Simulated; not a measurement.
Below is a relaxed structure of ZrSe₂. The cell was found from a structure generator's guess, not taken from experiment.

The calculation used DFT PBE+D3(BJ), scalar-relativistic, plane waves, PAW. Cutoff 420 eV, Γ-centred mesh, Gaussian smearing, no spin polarisation.

```
Zr Se
1.0
     3.74409    0.00000    0.00000
    -1.87204    3.24247    0.00000
     0.00000    0.00000   12.84424
Zr Se
2 4
Direct
  0.66667 0.33333 0.75782
  0.33333 0.66667 0.24218
  0.33333 0.66667 0.88205
  0.00000 0.00000 0.63393
  0.66667 0.33333 0.11795
  0.00000 0.00000 0.36607
```

Energies over the elements count from the elements' standard structures at the same level, with no fitted energy shifts.

(1) Find its symmetry and describe it.

(2) What is its formation energy per atom?

(3) Is it a metal?

Results:

(1) P-3m1 (No. 164). Conventional cell: a = 3.744 Å, c = 12.844 Å. Zr has 6 Se at 2.68–2.69 Å; around Se on its first site lie 3 Zr at 2.69 Å; Se on its second site is surrounded by 3 Zr at 2.68 Å.

(2) −1.317 eV/atom. Whether it is stable depends on the other phases of the system, which aren't compared here.

(3) No, the gap on the 12×12×4 mesh is 0.08 eV.

The last run used a 12×12×4 mesh (in the run's order of axes) for its 6-atom cell and Gaussian smearing of 0.01 eV. Kohn–Sham gaps at this level usually fall short of measured ones. Small gaps are read on the mesh alone, and bands can cross between its points. A structure relaxed within its symmetry needn't be a true minimum.

Wall-clock times with 6 atoms in the input, where recorded: PBE+D3(BJ) single point, 13 s; PBE+D3(BJ) cell relaxation (2 runs), 2.2 to 11 min each. They ran on one thread of Intel Xeon at 2.5 GHz (Skylake/Cascade Lake). Launch command: `dft run input.yaml --threads 1 --pin off --max-ram 2560MiB --backend cpu --events-out ev --progress --plain --runs-dir out`. Each time covers all that its run computed. The hosts were shared with other jobs. The program was a development build.
